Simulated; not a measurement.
input.yaml

```yaml
crystal:
  lattice:
    - [2.4034668971, 0.0, 0.0]
    - [-1.2017334486, 2.0814633901, 0.0]
    - [0.0, 0.0, 4.3387858198]
  atoms:
    - { symbol: Cr, position: [0.3333333333, 0.6666666667, 0.25] }
    - { symbol: Cr, position: [0.6666666667, 0.3333333333, 0.75] }
hamiltonian:
  xc: blyp
  pseudopotentials:
    kind: paw
    paw:
      Cr: "pseudopotentials/Cr.paw"
basis:
  ecutwfc: 420
  fft_grid_basis: typed
kpoints:
  mp_grid: { grid: [16, 16, 8], shift: [0, 0, 0] }
magnetization:
  spin_polarized: false
scf:
  occupations: { method: fermi_dirac, width: 0.1 }
  lower_state_search: "off"
output:
  stress: true
```

and its output:

```
Engine: dft, aarch64-unknown-linux-gnu
Pseudopotentials: kind: paw
Pseudopotential: Cr, paw, valence charge 14, recommended cutoff 420 eV (normal) 
Functional definition: BLYP
  parameter beta = 0.0042
  parameter a = 0.04918
  parameter b = 0.132
  parameter c = 0.2533
  parameter d = 0.349
  exchange = b88_x(beta = beta)
  correlation = lyp_c(a = a, b = b, c = c, d = d)
Crystal: 2 atoms, lattice volume = 21.706 Å³
Basis set: ecut = 420 eV, 393 PW (Γ), exchange–correlation on 36×36×60 points (8 copies of the dense FFT grid, shifted against one another)
Bands: 18, of which v1, the nominal top of the filled ones, is band 14 counted from 1 (13 counted from 0)
Symmetry: 24 space group operations
Space group: P63/mmc (ITA 194), of the structure as read, at distance tolerance 2.8e-5 Å
k-points: 150 of 2048
Non-local potential: Cr, projectors of the file, l = 0: 3, l = 1: 2, l = 2: 3, l = 3: 1
PAW form: soft (Blöchl's): semilocal exchange-correlation on the pseudo side does not see the compensation charge
PAW frozen core: Cr, regenerated for the run's functional, and the local potential with it (the file was generated under x = pbe(κ = 0.804, μ = 0.2195149727645171), c = pbe(β = 0.06672455060314922))
PAW one-centre angular grid: Cr, 590 points (default); XC on 64 Gauss nodes
Initial density: superposition of atomic densities (neutral atoms: chi_scale 0, normalization atom), corrected by the library's trained network
Initial wavefunctions: pseudopotential atomic-orbital guess
Functional: x = b88, c = lyp
SCF iter   1: F=—  HF=-6768.212314 eV  |F-HF|=—  |Δ(HF+E_count)|=         —  Δρ=3.32e-2  dr2=1.91e-1  ethr=1.77e-3  ⟨swp⟩=4.2  Hψ=21569  notcnv=0
automatic band count: the SCF goes on with 22 bands, as 18 were too few: the levels above may hold too much charge
SCF iter   2: F=—  HF=-6768.175735 eV  |F-HF|=—  |Δ(HF+E_count)|=   3.66e-2  Δρ=1.63e-2  dr2=4.99e-2  ethr=6.83e-4  ⟨swp⟩=2.0  Hψ=5450  notcnv=0  defer=26
SCF iter   3: F=—  HF=-6768.164071 eV  |F-HF|=—  |Δ(HF+E_count)|=   1.17e-2  Δρ=1.81e-3  dr2=6.04e-4  ethr=1.78e-4  ⟨swp⟩=2.0  Hψ=5048  notcnv=0  defer=26
SCF iter   4: F=—  HF=-6768.164009 eV  |F-HF|=—  |Δ(HF+E_count)|=   6.12e-5  Δρ=2.76e-4  dr2=7.76e-6  ethr=2.16e-6  ⟨swp⟩=2.3  Hψ=4648  notcnv=0  defer=26
SCF iter   5: F=—  HF=-6768.163998 eV  |F-HF|=—  |Δ(HF+E_count)|=   1.12e-5  Δρ=1.13e-4  dr2=1.44e-6  ethr=2.77e-8  ⟨swp⟩=2.0  Hψ=4287  notcnv=0  defer=26
SCF iter   6: F=-6768.163998 eV  HF=-6768.163998 eV  |F-HF|=8.84e-10  |Δ(HF+E_count)|=   4.04e-7  Δρ=9.90e-6  dr2=1.48e-8  ethr=3.57e-10  ⟨swp⟩=2.2  Hψ=10985  notcnv=0
SCF 1 converged in 6 iterations: F = -6768.163998 eV  dr2 = 1.48e-8
SCF converged after 6 iterations
Free energy (F): -6768.163998 eV
Harris-Foulkes:  -6768.163998 eV  (|F-HF|=8.84e-10)
Internal energy: -6768.068948 eV  (E = F + TS)
E sigma→0 (E₀):  -6768.116473 eV
Entropy (-TS):   -0.095050 eV (-47.525 meV/atom)
Fermi energy:    21.208814 eV
--- Per-component energies (eV) ---
  E_band       = -230.637653
  E_kinetic    = 694.469362
  E_local      = -2267.952573  (includes V_loc(G=0)·N_el)
  E_nonlocal   = 161.479262
  E_hartree    = 1009.306612
  E_xc         = -277.842376
  E_vxc        = -353.769289  (∫ρ·V_xc dr)
  E_paw        = -2411.516685  (= ΣΔE_a)
  E_vpaw       = -483.470813  (= ΣTr[D̂ρ^β])
  E_aug_tail   = 0.000717  (compensation charges beyond the density's cutoff)
  E_ewald      = -3676.042847
  E_core_change = 0.029581  (= ΣΔE_core)
  E_smearing   = -0.095050  (= −TS)
  E_closure    = -0.000000  (closes the sum)
  Σ components = -6768.163998   (vs F -6768.163998, Δ=0.00e0)
--- Stress (GPa, compression-positive) ---
       37.212855       0.000000       0.000000
        0.000000      37.212855       0.000000
        0.000000       0.000000      32.623161
  P = ⅓ Tr σ = 35.6830 GPa (356.830 kbar)
```

The BLYP equation of state behind this (2 atoms in its input) needed 2.1 s of wall time on 2 threads of Arm Neoverse V1. The host was shared with other jobs. The program was a development build.
